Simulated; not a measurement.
A relaxed cell of Al₃InSb₄ is given with its symmetry left out. The cell was found from a structure generator's guess, not taken from experiment.

Method: DFT PBE, scalar-relativistic, plane waves, PAW. Cutoff 420 eV, Γ-centred mesh, Gaussian smearing, no spin polarisation.

```
CELL_PARAMETERS angstrom
6.32336 0.00000 0.00000
0.00000 6.32336 0.00000
0.00000 0.00000 6.32336
ATOMIC_POSITIONS crystal
Al 0.50000 0.00000 0.00000
Al 0.00000 0.00000 0.50000
Al 0.00000 0.50000 0.00000
In 0.50000 0.50000 0.50000
Sb 0.24134 0.75866 0.24134
Sb 0.24134 0.24134 0.75866
Sb 0.75866 0.75866 0.75866
Sb 0.75866 0.24134 0.24134
```

The zero of energy is the elements' standard structures at the same level; no fitted shifts are applied.

Problem. What space group does it have?

Solution. P-43m (No. 215), with Al and In ordered on zinc blende sites. Conventional cell: a = 6.323 Å. Al has 4 Sb at 2.71 Å; around In lie 4 Sb at 2.83 Å; Sb is surrounded by 3 Al at 2.71 Å and 1 In at 2.83 Å.

Problem. What is its formation energy per atom?

Solution. −0.152 eV/atom. It lies below the elements, which doesn't yet make it stable against other compounds or structures.

Problem. Is it a metal?

Solution. No, the gap on the 4×4×4 mesh is 0.79 eV.

The last run used a 4×4×4 mesh for its 8-atom cell and Gaussian smearing of 0.02 eV. Spin–orbit coupling, which can matter for Sb, is left out. Kohn–Sham gaps at this level usually fall short of measured ones. The missing spin–orbit coupling can work the other way here. Symmetry constrained the relaxation, so the result can be a saddle point.

Wall-clock times with 8 atoms in the input, where recorded: PBE single point, 8.2 s; PBE cell relaxation (2 runs), 31 to 64 s each. They ran on one thread of Arm Neoverse V2. Launch command: `dft run input.yaml --threads 1 --pin off --max-ram 2560MiB --backend cpu --events-out ev --progress --plain --runs-dir out`. The times give a sense of scale, and aren't a controlled comparison. The hosts were shared with other jobs. The program was a development build.
